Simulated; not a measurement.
## Ag started midway between two neighbours in zincblende ZnS, 65 atoms, charge +1

All numbers come from an electronic-structure code (PAW, plane waves, no spin–orbit coupling) at the single k point (¼, ¼, ¼) without its symmetry partners. The atoms were relaxed with PBEsol in a fixed cell; other functionals are single points on those atoms unless said otherwise. The valence top and gap of the host come from its small cell on a dense mesh, with the band extrema sought between the mesh points, lined up by the mean potential, PBEsol gap 2.09 eV, HSE06 gap 3.46 eV. The charge correction uses an assumed dielectric constant of 8.3.

Relaxed structure:

```xyz
65
Lattice="10.7125 0.0000 0.0000 0.0000 10.7125 0.0000 0.0000 0.0000 10.7125" Properties=species:S:1:pos:R:3 pbc="T T T"
Zn    0.0331   10.7025   10.7012
Zn    0.0054    0.0147    5.3580
Zn    0.0056    5.3594    0.0135
Zn    0.0152    5.3243    5.3231
Zn    5.3711    0.0191    0.0191
Zn    5.4100    0.0040    5.3242
Zn    5.4102    5.3258    0.0025
Zn    5.5121    5.2175    5.2206
Zn    2.7251    2.6416    0.0143
Zn    2.6930    2.6525    5.3251
Zn    2.6923    8.0411    0.0042
Zn    2.5844    8.1565    5.2209
Zn    8.0688    2.6661   10.7001
Zn    8.0911    2.6379    5.3550
Zn    8.0959    8.0084    0.0138
Zn    8.0842    8.0393    5.3251
Zn    2.7244    0.0166    2.6401
Zn    2.6930    0.0047    8.0401
Zn    2.6933    5.3265    2.6519
Zn    2.5874    5.2191    8.1529
Zn    8.0693   10.7019    2.6644
Zn    8.0963    0.0154    8.0073
Zn    8.0906    5.3553    2.6372
Zn    8.0836    5.3268    8.0382
Zn    0.0313    2.6654    2.6637
Zn    0.0061    2.6393    8.0038
Zn    0.0043    8.0056    2.6380
Zn    0.0219    8.0394    8.0392
Zn    5.3753    2.6425    2.6413
Zn    5.4070    2.6504    8.0402
Zn    5.4075    8.0407    2.6500
Zn    5.5179    8.1555    8.1574
S     1.3626    1.3260    1.3241
S     1.3675    1.3232    6.6790
S     1.3668    6.6804    1.3231
S     1.3322    6.6775    6.6773
S     6.7349    1.3271    1.3261
S     6.7284    1.3248    6.6816
S     6.7282    6.6822    1.3241
S     6.7652    6.6871    6.6847
S     4.0481    4.0022    1.3244
S     4.0456    3.9662    6.6811
S     4.0462    9.3626    1.3265
S     4.0530    9.4006    6.6841
S     9.4042    3.9948    1.3228
S     9.4032    3.9987    6.6787
S     9.4056    9.3686    1.3249
S     9.4057    9.3604    6.6812
S     4.0481    1.3254    4.0008
S     4.0467    1.3267    9.3625
S     4.0461    6.6825    3.9663
S     4.0514    6.6842    9.3993
S     9.4039    1.3243    3.9938
S     9.4062    1.3268    9.3669
S     9.4030    6.6793    3.9978
S     9.4051    6.6818    9.3599
S     1.3663    3.9994    3.9982
S     1.2988    3.9329    9.4265
S     1.2978    9.4280    3.9307
S     1.3676    9.3628    9.3618
S     6.7939    3.9354    3.9344
S     6.7295    4.0012    9.3602
S     6.7299    9.3619    4.0001
S     6.8014    9.4384    9.4374
Ag    4.0511    6.6895    6.6850
```

Chemical potentials μ are those of reference phases of the elements at zero temperature by the same functional (the usual solids, diamond for C, grey Sn, and the molecules H2, N2, O2, F2, Cl2, Br2 and S8).

```csv
functional,E(defect) − E(host) − Σ nμ + q·E_VBM (eV),monopole (eV),alignment (eV),formation energy at E_F = VBM (eV),moment (μB),"wall time, shared host"
PBEsol,0.72,0.23,0.19,1.14,0 (no spin),18 s on NVIDIA H100 (relaxation)
HSE06,0.38,0.23,0.19,0.80,0 (no spin),34 s on NVIDIA H100
```

(1) How does the monopole term follow by hand for this cubic cell?

HSE06 one-electron levels near the gap (the ten most localised at most), from the host's valence top, not corrected for the charge's images:

```tsv
level (eV)	spin	filling	atoms sharing it	element of the atom with most weight
-0.29	both	2.00	26.8	spread
-0.29	both	2.00	26.9	spread
-0.05	both	2.00	47.1	spread
-0.05	both	2.00	47.2	spread
```

All elements are taken at their own reference at once; growth conditions shift these energies, within the limits that competing phases set.

One k point and a cell of this size can leave errors of several tenths of an eV in such numbers.

Results:

(1) q²·α·e²/(4πε₀)/(2εL) with the Madelung constant α = 2.837 and e²/4πε₀ = 14.40 eV·Å: 1 × 2.837 × 14.40 / (2 × 8.3 × 10.713) = 0.23 eV.
